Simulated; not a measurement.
**Charge transition levels of Bi started on an O site in spinel ZnAl2O4 (first site at 0.486, 0.486, 0.264 in fractions of the cell)**

Supercell of 56 atoms (a = 8.091 Å, b = 8.091 Å, c = 8.091 Å, α = 90.00°, β = 90.00°, γ = 90.00°), the single k point (¼, ¼, ¼) without its symmetry partners, the program with PAW and plane waves, without spin–orbit coupling. Each charge state was relaxed with PBEsol; where several starts ran, each row takes the lowest. The valence top and gap of the host come from the perfect supercell at Γ, which can miss a band edge that doesn't fold there. Energies hold the monopole and alignment terms (assumed dielectric constant 8.5) and put the Fermi level at the host's valence top.

HSE06 (atoms relaxed with HSE06) (host gap 5.97 eV):

```
charge  energy less that of q = 0 (eV)  moment (μB)  nearest atoms to the placed atom or the middle of the vacant sites (Å)
     0                           0.000          1.0                                      Zn 2.42, Al 2.52, Al 2.55, Al 2.55
    −1                           5.393  0 (no spin)                                      Zn 2.40, Al 2.47, Al 2.47, Al 2.47
```

(1) Where do the HSE06 (atoms relaxed with HSE06) transition levels lie? A level (q/q′) is [E(q′) − E(q)]/(q − q′).

Semilocal functionals tend to spread a hole or an electron that a hybrid traps.

Results:

(1) Among the charges computed, from the valence top: (0/−1) at 5.39 eV.

The (0/−1) level lies high in the gap, so Bi on the oxygen site is a deep acceptor that takes up an electron only when the Fermi level is well towards the conduction band. It can't supply a useful density of holes to the valence band. Electron counting gives the reason: Bi has one valence electron fewer than oxygen, which leaves a hole in an otherwise filled anion-like p shell, in keeping with the neutral moment of 1.0 μB. Bi is far less electronegative than oxygen, so its 6p states lie well above the O 2p valence band, and filling that hole costs much energy.

The Bi–metal distances are short for such a large atom, which suggests compression in a site sized for oxide and may push the 6p states up further. The slight contraction on charging probably reflects the stronger pull of a more negative Bi on the surrounding cations. Since electrons in such high-lying 6p states could also be given up, positive charge states may displace the neutral one over part of the gap.

Wall-clock times: HSE06 single point (4 runs), 3.9 to 11 s each on 7 to 8 threads, plus one NVIDIA GB300 GPU for 3 of the runs; HSE06 relaxation (4 runs, 56 atoms), 8.4 to 24 s each on one NVIDIA GB200 GPU, with 8 threads. They ran on 7 to 8 threads of Arm Neoverse V2, plus one NVIDIA GB200 or GB300 GPU for 7 of the runs. Launch command of the longest: `dft run in.yaml --threads 8 --pin off --max-ram 118750MiB --runs-dir r --events-out ev --progress --plain --backend cuda --devices 0, --max-vram 170GiB`. Each time covers all that its run computed. The machines were shared, and the program was a development build.
